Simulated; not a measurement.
The cell is SnGe₃O₄ on the sites of the litharge structure (relaxed group Pmm2); cell and atoms were relaxed with r2SCAN+rVV10. Space group Pmm2 (No. 25), orthorhombic; a = 3.962 Å, b = 6.526 Å, c = 4.584 Å in the conventional setting, 14.82 Å³ an atom. Ge has 4 O at 1.99–2.15 Å; Ge has 4 O at 1.94–2.15 Å; O has 4 Ge at 1.99–2.15 Å; O has 3 Ge at 1.94–2.15 Å and 1 Sn at 2.19 Å; Sn has 4 O at 2.19–2.26 Å; O has 2 Ge at 2.00 Å and 2 Sn at 2.26 Å.

4 runs of a plane-wave code on this cell differ in the functional (and in the settings that go with it). Levels are in eV from each run's valence top; v1 is the last filled band, c1 the first empty one.

Run A, mean stress +5.9 GPa (compression positive):
```
point     v4     v3     v2     v1    c1    c2
    Γ  -2.93  -2.38  -2.20  -0.33  2.35  2.73
    X  -2.78  -2.59  -1.90  -1.54  0.47  0.64
    S  -2.50  -2.41  -2.41  -2.23  2.20  2.47
    Y  -3.80  -3.62  -0.09  -0.01  3.08  3.53
    Z  -2.71  -2.03  -1.69  -1.39  1.72  2.22
    U  -2.28  -2.24  -1.66  -1.51  2.53  2.84
```

Run B, mean stress +0.6 GPa (compression positive):
```
point     v4     v3     v2     v1    c1    c2
    Γ  -3.72  -2.72  -2.50  -0.33  3.76  4.30
    X  -3.39  -3.29  -2.21  -1.74  1.71  1.89
    S  -2.93  -2.91  -2.86  -2.71  3.61  3.91
    Y  -4.66  -4.47  -0.16   0.00  4.56  5.03
    Z  -3.00  -2.50  -2.05  -1.69  3.25  3.62
    U  -2.80  -2.69  -2.06  -1.89  3.96  4.25
```

Run C, mean stress +1.2 GPa (compression positive):
```
point     v4     v3     v2     v1    c1    c2
    Γ  -3.19  -2.51  -2.30  -0.28  2.66  3.13
    X  -3.02  -2.83  -2.05  -1.64  0.70  0.87
    S  -2.65  -2.58  -2.57  -2.38  2.49  2.76
    Y  -4.07  -3.89  -0.13  -0.01  3.41  3.87
    Z  -2.77  -2.19  -1.84  -1.50  2.13  2.46
    U  -2.47  -2.40  -1.81  -1.64  2.84  3.11
```

Run D, mean stress +0.6 GPa (compression positive):
```
point     v4     v3     v2     v1    c1    c2
    Γ  -3.68  -2.68  -2.46  -0.32  3.07  3.60
    X  -3.33  -3.24  -2.19  -1.73  1.04  1.22
    S  -2.89  -2.86  -2.81  -2.66  2.91  3.21
    Y  -4.60  -4.42  -0.15   0.00  3.86  4.32
    Z  -2.96  -2.46  -2.01  -1.66  2.56  2.91
    U  -2.76  -2.64  -2.02  -1.86  3.27  3.54
```

Task: Match the runs to PBE, r2SCAN, HSE06, PBE0.

Result: A is PBE, B is PBE0, C is r2SCAN, D is HSE06. In order of the gap: PBE 0.47, r2SCAN 0.70, HSE06 1.04, PBE0 1.71 eV.

(Calculated; spin-unpolarised; the phase may be known or hypothetical.)

No spin-orbit coupling is included; it can move band edges with weight on the heavy atoms by tenths of an eV.

The stress of a hybrid is loosely converged in these runs.

The meshes of the hybrids are coarse, so their gaps aren't converged to the digits shown.

Run times: 6 timed runs behind this (inputs of 8 atoms) took 22 s to 3.6 min of wall time each (median 47 s), on 2 threads of AMD EPYC 7R13 (Zen 3), plus one NVIDIA H100 GPU for 2 of the runs. Of these: PBE band structure, 22 s on 2 threads; r2SCAN single point, 26 s on 2 threads; HSE06 single point, 44 s on one NVIDIA H100 GPU, with 2 threads; PBE0 single point, 50 s on one NVIDIA H100 GPU, with 2 threads; r2SCAN+rVV10 relaxation, 3.6 min on 2 threads. Launch command of the longest: `dft run input.yaml --threads 2 --pin off --max-ram 29491MiB --backend cpu --events-out ev --progress --plain --runs-dir out`. The times give a sense of scale, and aren't a controlled comparison. The hosts were shared with other jobs. The program was a development build.
